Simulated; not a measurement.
**ZrS2: a single-point run**

Aim: a sound single-point run of ZrS2. The structure is shown as the input types it. The cell is built on a prototype (CdCl2 type) and needn't be the phase found in nature.

Method: density functional or hybrid calculation with the settings of its input, plane waves (as first typed).

3 further runs of the same task are left out: 1 for a known fault of the program, 2 that didn't finish.

## 1. The structure to begin with

The structure is trigonal, space group R-3m (No. 166). The conventional cell has a = 3.679 Å, b = 3.679 Å, c = 17.968 Å, α = 90.00°, β = 90.00°, γ = 120.00°. Zr (site symmetry -3m) has 6 S at 2.57 Å as nearest neighbours. Around S (site symmetry 3m) lie 3 Zr at 2.57 Å.

As a file:

```
Zr S
1.0
     1.83946    1.06201    5.98935
    -1.83946    1.06201    5.98935
     0.00000   -2.12402    5.98935
Zr S
1 2
Direct
  0.00000 0.00000 0.00000
  0.25323 0.25323 0.25323
  0.74677 0.74677 0.74677
```

## 2. Running it

Input file input.yaml:

```yaml
crystal:
  lattice:
    - [1.8394582235, 1.0620117005, 5.9893517699]
    - [-1.8394582235, 1.0620117005, 5.9893517699]
    - [0.0, -2.124023401, 5.9893517699]
  atoms:
    - { symbol: Zr, position: [0.0, 0.0, 0.0] }
    - { symbol: S, position: [0.2532313292, 0.2532313292, 0.2532313292] }
    - { symbol: S, position: [0.7467686708, 0.7467686708, 0.7467686708] }
kpoints:
  mp_grid: { grid: [6, 6, 6] }
hamiltonian:
  xc: pbe
scf:
  occupations: { method: fixed }
  n_extra_bands: 4
  max_iter: 71
output:
  forces: true
  stress: true
  eigenvalues: true
basis:
  ecutwfc: 40
```

The run is started by

```
$ dft run input.yaml --threads 4 --pin off --max-ram 3686MiB --backend cpu --events-out ev --progress --plain --runs-dir out
```

Q: Will this input give a usable result? If not, why, and what should change?

This run ends as converged, with warnings (band overlap at count, cutoff below recommended, metallic iterate). It gives a pressure of -32 GPa, which is large.

In the input, basis.ecutwfc is 40. With so few plane waves the basis is incomplete by a wide margin. The potentials' recommended cutoff is 420 eV.

The test: delete basis.ecutwfc (the default then holds).

Time and hardware: of two timed runs behind this (inputs of 3 atoms), the shorter needed 0.39 s of wall time and the longer 1.1 s, on 4 threads (processor not recorded). Among them: PBE single point, 1.1 s. The program was a development build.
